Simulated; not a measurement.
# ZrTi: what relativity and spin–orbit coupling change

```
Ti Zr
1.0
     3.05824    0.00000    0.00000
     0.00000    3.05824    0.00000
     0.00000    0.00000    4.16604
Ti Zr
1 1
Direct
  0.00000 0.00000 0.00000
  0.50000 0.50000 0.50000
```

Atom numbers follow the list: Ti1, Zr2.

The conventional cell has a = 3.058 Å, b = 3.058 Å, c = 4.166 Å, α = 90.00°, β = 90.00°, γ = 90.00°. Ti (atom 1) has 8 Zr at 3.00 Å and 4 Ti at 3.06 Å as nearest neighbours. Zr (atom 2) has 8 Ti at 3.00 Å and 4 Zr at 3.06 Å as nearest neighbours.

The cell was built from the L10 type and relaxed in the same program, and has space group P4/mmm; it needn't be a known or the stable phase.

One fixed cell is solved with PBEsol by full-potential LAPW under different relativistic treatments. Pressure is positive in compression.

Numerical set-up: a Γ-centred 13×13×10 k mesh, Fermi–Dirac smearing of 0.05 eV, basis error target 0.25 meV/atom, no spin polarisation.

```csv
setting,P (GPa)
scalar-relativistic,-0.01
non-relativistic,?
with spin–orbit coupling,-0.01
"scalar-relativistic, point nuclei",-0.01
```

(1) Give the missing entry: row "non-relativistic", column "P (GPa)".

Results:

(1) -0.20.

Timing: 4 timed runs behind this (inputs of 2 atoms) needed 1.7 to 13 min of wall time each, on one thread of AMD EPYC (Zen 3) or Intel Xeon at 2.5 GHz (Skylake/Cascade Lake). Launch command: `dft run input.yaml --threads 1 --pin off --max-ram 2048MiB --backend cpu --events-out ev --progress --plain --runs-dir out`. The hosts were shared, and the program was a development build.
